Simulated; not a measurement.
# Ca started on a Ti site and Ti started on a Ca site in perovskite CaTiO3, 40 atoms, charge 0, part 3 of 3

PAW.

### Step 4. Single point with r²SCAN

Input file in.yaml:

```yaml
crystal:
  lattice:
    - [7.682614, 0.000000, 0.000000]
    - [0.000000, 7.682614, 0.000000]
    - [0.000000, 0.000000, 7.682614]
  atoms:
    - { symbol: Ti, position: [0.997366, 0.076289, 0.007941] }
    - { symbol: Ti, position: [0.263015, 0.263855, 0.745486] }
    - { symbol: Ti, position: [0.252056, 0.756161, 0.255085] }
    - { symbol: Ti, position: [0.251134, 0.759622, 0.766027] }
    - { symbol: Ti, position: [0.741314, 0.252590, 0.261471] }
    - { symbol: Ti, position: [0.740513, 0.263216, 0.757752] }
    - { symbol: Ti, position: [0.767108, 0.755757, 0.246914] }
    - { symbol: Ti, position: [0.760364, 0.749880, 0.768587] }
    - { symbol: Ca, position: [0.998354, 0.985203, 0.550138] }
    - { symbol: Ca, position: [0.015309, 0.511003, 0.999317] }
    - { symbol: Ca, position: [0.007053, 0.487300, 0.512202] }
    - { symbol: Ca, position: [0.499723, 0.026893, 0.998477] }
    - { symbol: Ca, position: [0.518302, 0.987213, 0.502183] }
    - { symbol: Ca, position: [0.495474, 0.517147, 0.034988] }
    - { symbol: Ca, position: [0.503833, 0.559094, 0.505442] }
    - { symbol: Ca, position: [0.251934, 0.241555, 0.263466] }
    - { symbol: O, position: [0.295148, 0.292554, 0.982262] }
    - { symbol: O, position: [0.166674, 0.218477, 0.528022] }
    - { symbol: O, position: [0.250572, 0.691988, 0.992476] }
    - { symbol: O, position: [0.261794, 0.821765, 0.492545] }
    - { symbol: O, position: [0.683016, 0.279238, 0.988648] }
    - { symbol: O, position: [0.793604, 0.202892, 0.494978] }
    - { symbol: O, position: [0.758193, 0.679109, 0.995761] }
    - { symbol: O, position: [0.742011, 0.794816, 0.491067] }
    - { symbol: O, position: [0.976854, 0.269407, 0.163402] }
    - { symbol: O, position: [0.987352, 0.271367, 0.817013] }
    - { symbol: O, position: [0.997649, 0.688100, 0.269551] }
    - { symbol: O, position: [0.000208, 0.706055, 0.725567] }
    - { symbol: O, position: [0.523582, 0.161498, 0.269459] }
    - { symbol: O, position: [0.496643, 0.192674, 0.708558] }
    - { symbol: O, position: [0.501663, 0.795260, 0.225743] }
    - { symbol: O, position: [0.502297, 0.785562, 0.756061] }
    - { symbol: O, position: [0.165494, 0.979299, 0.151678] }
    - { symbol: O, position: [0.185231, 0.994136, 0.812451] }
    - { symbol: O, position: [0.296547, 0.523762, 0.294433] }
    - { symbol: O, position: [0.275095, 0.504082, 0.694657] }
    - { symbol: O, position: [0.814727, 0.983808, 0.162631] }
    - { symbol: O, position: [0.803883, 0.989864, 0.810877] }
    - { symbol: O, position: [0.702668, 0.490240, 0.287321] }
    - { symbol: O, position: [0.724930, 0.493982, 0.695988] }
  symmetry: { detect: false }
kpoints:
  mp_grid: { grid: [1, 1, 1], shift: [0.25, 0.25, 0.25] }
hamiltonian:
  xc: r2scan
scf:
  occupations: { method: fermi_dirac, width: 0.01 }
output:
  forces: true
  eigenvalues: true
  populations: true
  eigenstates: { kpoints: [[0.25, 0.25, 0.25]], e_range: [-6.0, 6.0], localisation: true }
```

The run is started by

```console
> dft run in.yaml --threads 8 --pin off --max-ram 13300MiB --runs-dir r --events-out ev --progress --plain
```

The program printed:

```text
Pseudopotentials: kind: paw
Functional definition: r2SCAN
  parameter k0 = 0.174
  parameter k1 = 0.065
  parameter a1 = 4.9479
  exchange = r2scan_x(k0 = k0, k1 = k1, a1 = a1)
  correlation = r2scan_c
Crystal: 40 atoms, lattice volume = 453.448 Å³
Basis set: ecut = 500 eV, 11513 PW (Γ), exchange–correlation on 240×240×240 points (64 copies of the dense FFT grid, shifted against one another)
Bands: 200, of which v1, the nominal top of the filled ones, is band 160 counted from 1 (159 counted from 0)
Symmetry: 1 space group operations
k-points: 1
Non-local potential: Ti, projectors of the file, l = 0: 3, l = 1: 2, l = 2: 3, l = 3: 1
Non-local potential: Ca, projectors of the file, l = 0: 3, l = 1: 2, l = 2: 2
Non-local potential: O, projectors of the file, l = 0: 2, l = 1: 2, l = 2: 1
PAW form: soft (Blöchl's): semilocal exchange-correlation on the pseudo side does not see the compensation charge
PAW frozen core: Ti, regenerated for the run's functional (the file was generated under x = pbe(κ = 0.804, μ = 0.2195149727645171), c = pbe(β = 0.06672455060314922))
PAW frozen core: Ca, regenerated for the run's functional (the file was generated under x = pbe(κ = 0.804, μ = 0.2195149727645171), c = pbe(β = 0.06672455060314922))
PAW frozen core: O, regenerated for the run's functional (the file was generated under x = pbe(κ = 0.804, μ = 0.2195149727645171), c = pbe(β = 0.06672455060314922))
PAW one-centre angular grid: Ti, 590 points (default); XC on 160 Gauss nodes
PAW one-centre angular grid: Ca, 302 points (default); XC on 160 Gauss nodes
PAW one-centre angular grid: O, 302 points (default); XC on 160 Gauss nodes
Initial density: superposition of atomic densities (neutral atoms: chi_scale 0, normalization atom), corrected by the library's trained network
Initial wavefunctions: pseudopotential atomic-orbital guess
Functional: x = r2scan, c = r2scan; τ floored in thin density (d = 2e-4 eV/Å³)
SCF iter   1: F=—  HF=-48325.850540 eV  |F-HF|=—  |Δ(HF+E_count)|=         —  Δρ=2.13e-2  dr2=2.58e0  dr2_τ=2.11e0  ethr=1.77e-3  ⟨swp⟩=6.0  Hψ=830  notcnv=0  defer=6
preconditioner: auto → Resta (q_TF=auto, 2.574 Å⁻¹)  ε∞=4.7  [insulator: Δε(μ)=3.789 eV  Ē_g=14.075 eV  σ=0.010 eV  W_gap=1.00  n_scr=122 (ndim 8)  ℏωp=27.0 eV  f_vac=0.010  D(μ)=0.00/eV (n_scr^D=0)  ε∞_Penn≈4.7]
SCF iter   2: F=—  HF=-48326.640156 eV  |F-HF|=—  |Δ(HF+E_count)|=   7.90e-1  Δρ=1.07e-2  dr2=3.04e-1  dr2_τ=1.30e-1  ethr=8.07e-4  ⟨swp⟩=2.0  Hψ=380  notcnv=0  defer=34
SCF iter   3: F=—  HF=-48326.603739 eV  |F-HF|=—  |Δ(HF+E_count)|=   3.64e-2  Δρ=3.73e-3  dr2=4.04e-2  dr2_τ=3.10e-3  ethr=9.50e-5  ⟨swp⟩=3.0  Hψ=267  notcnv=0  defer=34
SCF iter   4: F=—  HF=-48326.601780 eV  |F-HF|=—  |Δ(HF+E_count)|=   1.96e-3  Δρ=1.78e-3  dr2=1.25e-2  dr2_τ=1.71e-3  ethr=1.26e-5  ⟨swp⟩=3.0  Hψ=298  notcnv=0  defer=34
SCF iter   5: F=—  HF=-48326.600276 eV  |F-HF|=—  |Δ(HF+E_count)|=   1.50e-3  Δρ=5.77e-4  dr2=1.31e-3  dr2_τ=1.85e-4  ethr=3.89e-6  ⟨swp⟩=3.0  Hψ=322  notcnv=0  defer=34
SCF iter   6: F=—  HF=-48326.600193 eV  |F-HF|=—  |Δ(HF+E_count)|=   8.31e-5  Δρ=1.69e-4  dr2=1.10e-4  dr2_τ=1.39e-5  ethr=4.10e-7  ⟨swp⟩=2.0  Hψ=244  notcnv=0  defer=34
SCF iter   7: F=—  HF=-48326.600260 eV  |F-HF|=—  |Δ(HF+E_count)|=   6.70e-5  Δρ=7.71e-5  dr2=2.58e-5  dr2_τ=3.20e-6  ethr=3.44e-8  ⟨swp⟩=2.0  Hψ=257  notcnv=0  defer=34
SCF iter   8: F=—  HF=-48326.599807 eV  |F-HF|=—  |Δ(HF+E_count)|=   4.53e-4  Δρ=1.98e-5  dr2=1.55e-6  dr2_τ=2.02e-7  ethr=8.05e-9  ⟨swp⟩=2.0  Hψ=284  notcnv=0  defer=34
SCF iter   9: F=—  HF=-48326.599808 eV  |F-HF|=—  |Δ(HF+E_count)|=   7.65e-7  Δρ=1.10e-5  dr2=6.01e-7  dr2_τ=5.61e-8  ethr=4.84e-10  ⟨swp⟩=2.0  Hψ=318  notcnv=0  defer=34
SCF iter  10: F=-48326.599808 eV  HF=-48326.599808 eV  |F-HF|=1.64e-8  |Δ(HF+E_count)|=   5.90e-8  Δρ=3.35e-6  dr2=5.02e-8  dr2_τ=5.64e-9  ethr=3.13e-11  ⟨swp⟩=12.0  Hψ=1103  notcnv=0
SCF 1 converged in 10 iterations: F = -48326.599808 eV  dr2 = 5.02e-8
NSCF: frozen V_eff on 1 k-points
SCF converged after 10 iterations
Free energy (F): -48326.599808 eV
Harris-Foulkes:  -48326.599808 eV  (|F-HF|=1.64e-8)
Internal energy: -48326.599808 eV  (E = F + TS)
E sigma→0 (E₀):  -48326.599808 eV
Fermi energy:    10.182798 eV
--- Per-component energies (eV) ---
  E_band       = -2486.884474
  E_kinetic    = 8681.211916
  E_local      = -19549.043387  (includes V_loc(G=0)·N_el)
  E_nonlocal   = 1656.313197
  E_hartree    = 7190.093406
  E_xc         = -3635.997916
  E_vxc        = -5203.072932  (∫ρ·V_xc dr)
  E_paw        = -19184.049112  (= ΣΔE_a)
  E_vpaw       = -2784.326557  (= ΣTr[D̂ρ^β])
  E_aug_tail   = 0.025267  (compensation charges beyond the density's cutoff)
  E_vtau       = 331.820212  (kinetic-family band-sum trace: ∫τ·v_τ [+ j·A + Jᵃ·Aᵃ] dr)
  E_ewald      = -23480.593619
  E_core_change = -4.559561  (= ΣΔE_core)
  E_smearing   = -0.000000  (= −TS)
  E_closure    = 0.000000  (closes the sum)
  Σ components = -48326.599808   (vs F -48326.599808, Δ=0.00e0)
--- Forces (eV/Å), atoms counted from 1 ---
  atom   1  Ti     0.02692558    -0.08619767    -0.01707273
  atom   2  Ti    -0.00652311    -0.01943755     0.03173279
  atom   3  Ti    -0.03667009    -0.02573300    -0.03491567
  atom   4  Ti    -0.05520405    -0.01878831     0.05508777
  atom   5  Ti    -0.02806274    -0.00290877    -0.00434021
  atom   6  Ti    -0.04721544     0.01583402     0.00733441
  atom   7  Ti     0.03426059    -0.01288425    -0.01553258
  atom   8  Ti    -0.00354680    -0.01870102     0.03055996
  atom   9  Ca    -0.00892120    -0.05519872    -0.07895976
  atom  10  Ca     0.00831582    -0.00060978     0.01298172
  atom  11  Ca    -0.02630151    -0.01715701    -0.05705681
  atom  12  Ca    -0.03966713    -0.07046266    -0.02675375
  atom  13  Ca    -0.04432957     0.01880469     0.00235478
  atom  14  Ca     0.00582285    -0.01364907    -0.02198142
  atom  15  Ca    -0.01153971    -0.01749412    -0.00978997
  atom  16  Ca     0.00166109     0.01093376     0.00502538
  atom  17  O     -0.01897033    -0.01352440    -0.07943465
  atom  18  O      0.08296037     0.01040391     0.03324836
  atom  19  O      0.00698343     0.02174157    -0.05702805
  atom  20  O     -0.02076010    -0.00817954     0.00072693
  atom  21  O      0.03221265     0.01999346    -0.05078323
  atom  22  O      0.00052126     0.01731881     0.00343397
  atom  23  O      0.00892615     0.02270333    -0.03596568
  atom  24  O      0.03835645    -0.02100652    -0.00019195
  atom  25  O     -0.02357245    -0.00400966     0.08567006
  atom  26  O     -0.01392350     0.00525634    -0.01979212
  atom  27  O     -0.02211249    -0.00572606    -0.00012304
  atom  28  O     -0.00712467     0.00914867     0.03566938
  atom  29  O      0.06225852     0.08313689     0.03175374
  atom  30  O      0.00421340     0.05639670    -0.00870584
  atom  31  O      0.02906682     0.01624378     0.00407315
  atom  32  O      0.01880329     0.02075998     0.03632659
  atom  33  O      0.03765365     0.03416757     0.06112164
  atom  34  O      0.04536248     0.01078350    -0.01578045
  atom  35  O     -0.05138865     0.04235519     0.00275944
  atom  36  O      0.02152123    -0.00506814     0.00855204
  atom  37  O     -0.03166040     0.02093798     0.04410328
  atom  38  O      0.00427225     0.01733333     0.00268924
  atom  39  O      0.01460847    -0.02018963     0.00608434
  atom  40  O      0.01275619    -0.01735524     0.03283932
  max |Σ_I F_I| component: 7.96e-5 eV/Å
--- Band table (eV) ---
  k-point 0: bands = ["-50.2380", "-49.9463", "-49.9006", "-49.7868", "-49.7328", "-49.6255", "-49.4794", "-49.2815", "-31.1264", "-30.9540", "-30.6733", "-30.5641", "-30.5266", "-30.4825", "-30.3168", "-29.2417", "-25.4737", "-25.4363", "-25.3847", "-25.2303", "-25.1787", "-25.1613", "-25.1370", "-25.1079", "-25.0979", "-25.0670", "-25.0198", "-25.0154", "-24.9815", "-24.9629", "-24.9433", "-24.8852", "-24.8451", "-24.8354", "-24.7664", "-24.7492", "-24.7079", "-24.5791", "-24.5410", "-24.5074", "-11.5384", "-11.4735", "-11.4574", "-11.4142", "-11.3300", "-11.2851", "-11.2438", "-11.2210", "-11.1832", "-11.1473", "-11.0932", "-11.0003", "-10.9675", "-10.9228", "-10.9084", "-10.8845", "-10.8598", "-10.8187", "-10.7962", "-10.7676", "-10.6908", "-10.1576", "-10.0399", "-9.9756", "-9.2821", "-8.9534", "-8.8542", "-8.8011", "-8.7029", "-8.6512", "-8.5994", "-8.5726", "-8.4880", "-8.4552", "-8.3993", "-8.3814", "-8.3281", "-8.2653", "-8.2239", "-8.2175", "-8.1546", "-8.0794", "-8.0453", "-7.9272", "-7.7098", "-7.4595", "-7.4131", "-6.8911", "4.2284", "4.3375", "4.3906", "4.4016", "4.4953", "4.5436", "4.6082", "4.6755", "4.7075", "4.7481", "4.8486", "4.9029", "4.9556", "5.0083", "5.0620", "5.0913", "5.1970", "5.2440", "5.3146", "5.3935", "5.4321", "5.5163", "5.5442", "5.5907", "5.6814", "5.7321", "5.7801", "5.8247", "5.8828", "5.9514", "6.0083", "6.0820", "6.1257", "6.1638", "6.2207", "6.2710", "6.3801", "6.3991", "6.5363", "6.6185", "6.6853", "6.7999", "6.8540", "6.9202", "6.9662", "7.0684", "7.1203", "7.1980", "7.2788", "7.3614", "7.4055", "7.4439", "7.4919", "7.5886", "7.6152", "7.6311", "7.6537", "7.7111", "7.7593", "7.7911", "7.8409", "7.8910", "7.9449", "7.9935", "8.0968", "8.1363", "8.1700", "8.2051", "8.2816", "8.3386", "8.4007", "8.5423", "11.8237", "11.8570", "11.9310", "12.0865", "12.2103", "12.2535", "12.4661", "12.5015", "12.5572", "12.6259", "12.6704", "12.7308", "12.7974", "12.8838", "12.9279", "13.0172", "13.1033", "13.1862", "13.2313", "13.2732", "13.3124", "13.3876", "13.4308", "13.5546", "13.7365", "14.0739", "14.3961", "14.4390", "14.6178", "14.6604", "14.8199", "15.0982", "15.1870", "15.3319", "15.5763", "15.7772", "15.8436", "15.9282", "16.0677", "16.0818"]
--- Löwdin populations: 40 sites ---
  site symbol       q [e]
     0     Ti     10.5815
     1     Ti     10.6967
     2     Ti     10.6805
     3     Ti     10.6795
     4     Ti     10.6895
     5     Ti     10.6828
     6     Ti     10.6578
     7     Ti     10.6761
     8     Ca      8.2831
     9     Ca      8.2794
    10     Ca      8.2778
    11     Ca      8.2827
    12     Ca      8.2838
    13     Ca      8.2781
    14     Ca      8.2771
    15     Ca      8.2900
    16      O      7.0188
    17      O      7.0707
    18      O      6.8602
    19      O      6.9564
    20      O      6.8724
    21      O      6.9154
    22      O      6.8434
    23      O      6.9681
    24      O      6.8772
    25      O      6.8649
    26      O      6.8622
    27      O      6.9041
    28      O      7.0056
    29      O      6.9009
    30      O      6.9533
    31      O      6.9266
    32      O      6.8077
    33      O      6.8369
    34      O      7.0129
    35      O      6.9109
    36      O      6.7538
    37      O      6.8540
    38      O      6.9023
    39      O      6.8720
  spilling = 0.008290 (of n_electrons = 320.000000)
```

Run time: 7.8 s. Hardware: 8 threads of Intel Xeon 6975P-C, shared host; peak memory 1.7 GiB.

At the single k point (¼, ¼, ¼) the filled levels end at 8.542 eV and the empty ones begin at 11.824 eV, a spacing of 3.28 eV.

The states next to the gap (eigenstates.tsv), from the top filled level:

| level (eV) | spin | filling | atoms sharing it | main element | its share | largest atom |
| --- | --- | --- | --- | --- | --- | --- |
| -0.26 | both | 2.00 | 15.9 | O | 0.93 | O35 (0.14) |
| -0.20 | both | 2.00 | 11.3 | O | 0.94 | O18 (0.18) |
| -0.14 | both | 2.00 | 15.0 | O | 0.94 | O18 (0.14) |
| 0.00 | both | 2.00 | 7.5 | O | 0.93 | O18 (0.25) |
| 3.28 | both | 0.00 | 9.3 | Ti | 0.78 | Ti8 (0.19) |
| 3.31 | both | 0.00 | 8.2 | Ti | 0.78 | Ti1 (0.23) |
| 3.39 | both | 0.00 | 8.0 | Ti | 0.78 | Ti8 (0.22) |
| 3.54 | both | 0.00 | 7.6 | Ti | 0.78 | Ti1 (0.28) |

On these atoms r²SCAN leaves forces up to 0.11 eV/Å (on O29), as they were relaxed at another level of theory (and may have been on other k points).

### Step 5. Results

What follows sums up all 3 parts.

```
             level                   time  top filled to lowest empty (eV)
PBEsol, relaxation   32 s (8 CPU threads)                             2.90
             HSE06   37 s (8 CPU threads)                             4.52
            r²SCAN  7.8 s (8 CPU threads)                             3.28
```

| quantity | value |
| --- | --- |
| relaxation | 17 recorded steps, 13.27 eV gained |
| largest shift | 1.03 Å (O33) |

**In words.** Relaxation gains 13.27 eV, with shifts up to 1.03 Å (O33). At the same k points, PBEsol gives a spacing 1.62 eV smaller and r²SCAN gives a spacing 1.24 eV smaller than the 4.52 eV of HSE06. In a defect cell this spacing can involve defect levels, so it need not be the gap. The price of HSE06 is about 4.7 times the time of r²SCAN here.
